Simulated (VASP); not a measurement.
# ZnSe (R3m) in VASP: single point with PBEsol

Aim: the single point of ZnSe with PBEsol.

All numbers are computed with VASP 6.6.1; they aren't measurements. Logs are shortened: lines on timing, memory, paths and dates and some standing lists are left out, and cuts for length are marked.

## (1) The crystal as given

The structure is trigonal, space group R3m (No. 160). Conventional cell: a = 3.964 Å, b = 3.964 Å, c = 9.952 Å, α = 90.00°, β = 90.00°, γ = 120.00°. Zn (site symmetry 3m) is surrounded by 4 Se at 2.44 to 2.46 Å. Around Se (site symmetry 3m) lie 4 Zn at 2.44 to 2.46 Å.

The cell was built by a generator and isn't the measured one.

## (2) Single point, PBEsol

Input file INCAR:

```
PREC     = Accurate       # precision mode
ENCUT    = 520            # plane-wave cutoff, eV
EDIFF    = 1E-6           # SCF threshold, eV
ISMEAR   = 0              # smearing method
SIGMA    = 0.01           # smearing width, eV
LREAL    = F              # projectors in reciprocal space
LASPH    = T              # aspherical terms in the spheres
NELM     = 100            # most SCF steps
ALGO     = Fast           # electronic algorithm
ISIF     = 2              # what is computed and relaxed
LWAVE    = F              # write WAVECAR
LCHARG   = F              # write CHGCAR
GGA      = PS             # functional
NBANDS   = 16             # bands
```

Input file KPOINTS:

```
regular mesh
0
Gamma
  9 9 9
```

Input file POSCAR:

```
ZnSe
1.0
    0.0464510442      2.8497045980      2.8497045980
    2.8497045980      0.0464510442      2.8497045980
    2.8497045980      2.8497045980      0.0464510442
Zn Se
1 1
Direct
    0.0013767438      0.0013767438      0.0013767438
    0.2486232562      0.2486232562      0.2486232562
```

Potentials or basis: VASP PAW PBE potentials, release 64 (Zn, Se).

Run with:

```
> cat potpaw_PBE.64/Zn/POTCAR potpaw_PBE.64/Se/POTCAR > POTCAR
> mpirun -np 1 vasp_std > vasp.out
```

OUTCAR:

```text
PREC = Accurate
   ENCUT = 520
   EDIFF = 1E-6
   ISMEAR = 0
   LREAL = F
   LASPH = T
   NELM = 100
   ISIF = 2
   GGA = PS

 ion  position               nearest neighbor table
   1  0.001  0.001  0.001-   2 2.44   2 2.44   2 2.44   2 2.46
   2  0.249  0.249  0.249-   1 2.44   1 2.44   1 2.44   1 2.46

  LATTYP: Found a trigonal (rhomboedric) cell.
 ALAT       =     4.0303585810
 COS(alpha) =     0.5162317202

  Lattice vectors:

 A1 = (   0.0464510442,   2.8497045980,   2.8497045980)
 A2 = (   2.8497045980,   0.0464510442,   2.8497045980)
 A3 = (   2.8497045980,   2.8497045980,   0.0464510442)

Analysis of symmetry for initial positions (statically):
=====================================================================
 Subroutine PRICEL returns:
 Original cell was already a primitive cell.

 Routine SETGRP: Setting up the symmetry group for a
 trigonal (rhombohedral) supercell.

 Subroutine GETGRP returns: Found  6 space group operations
 (whereof  6 operations were pure point group operations)
 out of a pool of 12 trial point group operations.

The static configuration has the point symmetry C_3v.

Analysis of symmetry for dynamics (positions and initial velocities):
=====================================================================
 Subroutine PRICEL returns:
 Original cell was already a primitive cell.

 Routine SETGRP: Setting up the symmetry group for a
 trigonal (rhombohedral) supercell.

 Subroutine GETGRP returns: Found  6 space group operations
 (whereof  6 operations were pure point group operations)
 out of a pool of 12 trial point group operations.

The dynamic configuration has the point symmetry C_3v.

 Subroutine INISYM returns: Found  6 space group operations
 (whereof  6 operations are pure point group operations),
 and found     1 'primitive' translations

----------------------------------------------------------------------------------------

                                     Primitive cell

  volume of cell :      45.1523

  direct lattice vectors                    reciprocal lattice vectors
     0.046451044  2.849704598  2.849704598    -0.179806115  0.176922230  0.176922230
     2.849704598  0.046451044  2.849704598     0.176922230 -0.179806115  0.176922230
     2.849704598  2.849704598  0.046451044     0.176922230  0.176922230 -0.179806115

  length of vectors
     4.030358581  4.030358581  4.030358581     0.308112300  0.308112300  0.308112300

  position of ions in fractional coordinates (direct lattice)
     0.001376744  0.001376744  0.001376744
     0.248623256  0.248623256  0.248623256

  ion indices of the primitive-cell ions
   primitive index   ion index
                 1           1
                 2           2

----------------------------------------------------------------------------------------

 KPOINTS: regular mesh

Automatic generation of k-mesh.
 Grid dimensions read from file:
 generate k-points for:    9    9    9

 Generating k-lattice:

  Cartesian coordinates                     Fractional coordinates (reciprocal lattice)
    -0.019978457  0.019658026  0.019658026     0.111111111  0.000000000 -0.000000000
     0.019658026 -0.019978457  0.019658026     0.000000000  0.111111111 -0.000000000
     0.019658026  0.019658026 -0.019978457     0.000000000  0.000000000  0.111111111

  Length of vectors
     0.034234700  0.034234700  0.034234700

  Shift w.r.t. Gamma in fractional coordinates (k-lattice)
     0.000000000  0.000000000  0.000000000

 Subroutine IBZKPT returns following result:
 ===========================================

 Found     85 irreducible k-points:

 Following reciprocal coordinates:
            Coordinates               Weight
  0.000000  0.000000  0.000000      1.000000
  0.111111  0.000000 -0.000000      6.000000
  0.222222  0.000000  0.000000      6.000000
  0.333333 -0.000000  0.000000      6.000000
  0.444444  0.000000  0.000000      6.000000
  0.111111  0.111111 -0.000000      6.000000
[... 16 lines left out ...]
 -0.333333  0.333333  0.000000      6.000000
  0.444444  0.444444 -0.000000      6.000000
 [... further k-points ...]
   k-points           NKPTS =     85   k-points in BZ     NKDIM =     85   number of bands    NBANDS=     16
   number of dos      NEDOS =    301   number of ions     NIONS =      2
   total plane-waves  NPLWV =  27000
   dimension x,y,z NGX =    30 NGY =   30 NGZ =   30
   dimension x,y,z NGXF=    60 NGYF=   60 NGZF=   60
   ions per type =               1   1
   NGX,Y,Z   is equivalent  to a cutoff of  12.37, 12.37, 12.37 a.u.
   NGXF,Y,Z  is equivalent  to a cutoff of  24.75, 24.75, 24.75 a.u.
 SYSTEM =  unknown system
   PREC   = accura    normal or accurate (medium, high low for compatibility)
   ISTART =      0    job   : 0-new  1-cont  2-samecut
   ICHARG =      2    charge: 1-file 2-atom 10-const
   ISPIN  =      1    spin polarized calculation?
   LNONCOLLINEAR =      F non collinear calculations
   LSORBIT =      F    spin-orbit coupling
   LASPH  =      T    aspherical Exc in radial PAW
   ENCUT  =  520.0 eV  38.22 Ry    6.18 a.u.   7.49  7.49  7.49*2*pi/ulx,y,z
   NELM   =    100;   NELMIN=  2; NELMDL= -5     # of ELM steps
   EDIFF  = 0.1E-05   stopping-criterion for ELM
   LREAL  =      F    real-space projection
   EDIFFG = 0.1E-04   stopping-criterion for IOM
   NSW    =      0    number of steps for IOM
   IBRION =     -1    ionic relax: 0-MD 1-quasi-New 2-CG
   NFREE  =      0    steps in history (QN), initial steepest desc. (CG)
   ISIF   =      2    stress and relaxation
   ISYM   =      2    0-nonsym 1-usesym 2-fastsym
   POTIM  = 0.5000    time-step for ionic-motion
   TEBEG  =    0.0;   TEEND  =   0.0 temperature during run
   PSTRESS=    0.0 pullay stress
   NELECT =      18.0000    total number of electrons
   NUPDOWN=      -1.0000    fix difference up-down
   EMIN   =  10.00;   EMAX   =-10.00  energy-range for DOS
   EFERMI =   0.00;   METHOD = LEGACY
   ISMEAR =     0;   SIGMA  =   0.01  broadening in eV -4-tet -1-fermi 0-gaus
   EFERMI_NEDOS =   21; number of points for ismear=-14 and -15
   IALGO  =     68    algorithm
   IMIX   =      4    mixing-type and parameters
     AMIX     =   0.40;   BMIX     =  1.00
     AMIX_MAG =   1.60;   BMIX_MAG =  1.00
  volume/ion in A,a.u.               =      22.58       152.35
  Fermi-wavevector in a.u.,A,eV,Ry     =   1.204867  2.276868 19.751634  1.451704
  Thomas-Fermi vector in A             =   2.340580
   LORBIT       =      0    0 simple, 1 ext, 2 COOP (PROOUT), +10 PAW based schemes
   GGA     = PS    functional components
   LHFCALC =     F    Hartree Fock is set to
   AEXX    =    0.0000 exact exchange contribution
   IVDW    =     0    specifies the selected vdW correction
   LEPSILON=     F    determine dielectric tensor
   LRPA    =     F    only Hartree local field effects (RPA)
 non-spin polarized calculation
 RMM-DIIS sequential band-by-band and
 Gauss-broadening in eV      SIGMA  =   0.01
  energy-cutoff  :      520.00
  volume of cell :       45.15
 maximum number of plane-waves:      1249
 NGX is ok and might be reduce to    30
   NGX = 15   NGY = 15   NGZ = 15

 number of electron      17.9999996 magnetization

 Free energy of the ion-electron system (eV)
  ---------------------------------------------------
  ext. energy  EPLUGINS =         0.00000000
  ---------------------------------------------------
  free energy    TOTEN  =        -6.76900608 eV

  energy without entropy =       -6.76900608  energy(sigma->0) =       -6.76900608

 E-fermi :   1.6927     XC(G=0):  -9.5632

 val. band max:        1.6067108632   @ k =   0.0000   0.0000   0.0000
 cond. band min:       2.7494368688   @ k =   0.0000   0.0000   0.0000
 fundamental gap:      1.1427260056
 Fermi energy:         1.6927473596

 k-point     1 :       0.0000    0.0000    0.0000
  band No.  band energies     occupation
      1     -11.7800      2.00000
      2      -5.0368      2.00000
      3      -5.0250      2.00000
      4      -5.0250      2.00000
      5      -4.6509      2.00000
      6      -4.6509      2.00000
[... 8 lines left out ...]
     15      13.0041      0.00000
     16      13.0041      0.00000

 k-point     2 :       0.1111    0.0000   -0.0000
  band No.  band energies     occupation
      1     -11.6966      2.00000
      2      -5.0271      2.00000
      3      -5.0178      2.00000
      4      -5.0124      2.00000
      5      -4.6527      2.00000
      6      -4.6519      2.00000
[... 8 lines left out ...]
     15      12.2359      0.00000
     16      12.3031      0.00000

 k-point     3 :       0.2222    0.0000    0.0000
  band No.  band energies     occupation
      1     -11.4721      2.00000
      2      -4.9968      2.00000
      3      -4.9830      2.00000
      4      -4.9829      2.00000
      5      -4.6538      2.00000
      6      -4.6506      2.00000
[... 8 lines left out ...]
     15      11.9596      0.00000
     16      12.2175      0.00000

 k-point     4 :       0.3333   -0.0000    0.0000
  band No.  band energies     occupation
      1     -11.1888      2.00000
      2      -4.9591      2.00000
      3      -4.9558      2.00000
      4      -4.8630      2.00000
      5      -4.6469      2.00000
      6      -4.6411      2.00000
[... 8 lines left out ...]
     15      12.3776      0.00000
     16      12.7292      0.00000

 k-point     5 :       0.4444    0.0000    0.0000
  band No.  band energies     occupation
      1     -10.9836      2.00000
      2      -4.9428      2.00000
      3      -4.9425      2.00000
      4      -4.6397      2.00000
      5      -4.6292      2.00000
      6      -4.5808      2.00000
[... 8 lines left out ...]
     15      13.8599      0.00000
     16      14.3289      0.00000

 k-point     6 :       0.1111    0.1111   -0.0000
  band No.  band energies     occupation
      1     -11.6705      2.00000
      2      -5.0387      2.00000
      3      -5.0071      2.00000
      4      -5.0014      2.00000
      5      -4.6606      2.00000
      6      -4.6451      2.00000
[... 8 lines left out ...]
     15      12.4397      0.00000
     16      13.1790      0.00000
[... 267 lines left out ...]
 k-point    21 :       0.4444    0.3333   -0.0000
  band No.  band energies     occupation
      1     -10.8297      2.00000
      2      -4.9981      2.00000
      3      -4.8159      2.00000
      4      -4.8048      2.00000
      5      -4.6111      2.00000
      6      -4.5697      2.00000
[... 8 lines left out ...]
     15      15.1841      0.00000
     16      16.0465      0.00000

 k-point    22 :      -0.4444    0.3333   -0.0000
  band No.  band energies     occupation
      1     -10.7271      2.00000
      2      -4.9552      2.00000
      3      -4.8141      2.00000
      4      -4.7465      2.00000
      5      -4.6237      2.00000
      6      -4.4197      2.00000
[... 8 lines left out ...]
     15      14.1131      0.00000
     16      16.2347      0.00000

 k-point    23 :      -0.3333    0.3333    0.0000
  band No.  band energies     occupation
      1     -10.7498      2.00000
      2      -4.9370      2.00000
      3      -4.8436      2.00000
      4      -4.6933      2.00000
      5      -4.6447      2.00000
      6      -4.4094      2.00000
[... 8 lines left out ...]
     15      12.5923      0.00000
     16      17.0413      0.00000

 k-point    24 :       0.4444    0.4444   -0.0000
  band No.  band energies     occupation
      1     -10.7312      2.00000
      2      -5.0136      2.00000
      3      -4.7835      2.00000
      4      -4.7773      2.00000
      5      -4.6023      2.00000
      6      -4.5155      2.00000
[... 8 lines left out ...]
     15      15.3401      0.00000
     16      16.3767      0.00000

 [... further k-points ...]

------------------------ aborting loop because EDIFF is reached ----------------------------------------

  FORCE on cell =-STRESS in cart. coord.  units (eV):
  Direction    XX          YY          ZZ          XY          YZ          ZX
  --------------------------------------------------------------------------------------
  -------------------------------------------------------------------------------------
  Total       -0.0841987     -0.0841987     -0.0841987     -0.1846276     -0.1846276     -0.1846276
  in kB       -2.9876937     -2.9876937     -2.9876937     -6.5512973     -6.5512973     -6.5512973
  external PRESSURE =      -2.9876937 kB  Pullay stress =       0.0000000 kB

 VOLUME and BASIS-vectors are now :
 -----------------------------------------------------------------------------
  energy-cutoff  :      520.00
  volume of cell :       45.15
      direct lattice vectors                 reciprocal lattice vectors
     0.046451044  2.849704598  2.849704598    -0.179806115  0.176922230  0.176922230
     2.849704598  0.046451044  2.849704598     0.176922230 -0.179806115  0.176922230
     2.849704598  2.849704598  0.046451044     0.176922230  0.176922230 -0.179806115

 POSITION                                       TOTAL-FORCE (eV/Angst)
 -----------------------------------------------------------------------------------
      0.00791      0.00791      0.00791        -0.000921     -0.000921     -0.000921
      1.42855      1.42855      1.42855         0.000921      0.000921      0.000921
 -----------------------------------------------------------------------------------
    total drift:                               -0.000715     -0.000715     -0.000716

  FREE ENERGIE OF THE ION-ELECTRON SYSTEM (eV)
  ---------------------------------------------------
  free  energy   TOTEN  =        -6.7690060848 eV

  energy  without entropy=       -6.7690060848  energy(sigma->0) =       -6.76900608
```

Wall time 26 s (1 thread of Intel Xeon 6975P-C (Granite Rapids), shared host); peak memory 0.2 GiB.

Results:

```yaml
Free_energy: -6.7690 eV
Pressure: -0.3 GPa
Band_gap_on_the_k_mesh: 1.14 eV, direct
```

Levels at points of the mesh, in eV from the valence-band top:
```tsv
k point	band 5	band 6	band 7	band 8	band 9	band 10	band 11	band 12	band 13	band 14
(0.00, 0.00, 0.00)	-6.26	-6.26	-0.15	0.00	0.00	1.14	5.50	5.78	5.78	9.73
```

Caveat: the PAW data sets were made with another functional, which shifts forces and pressure a little.
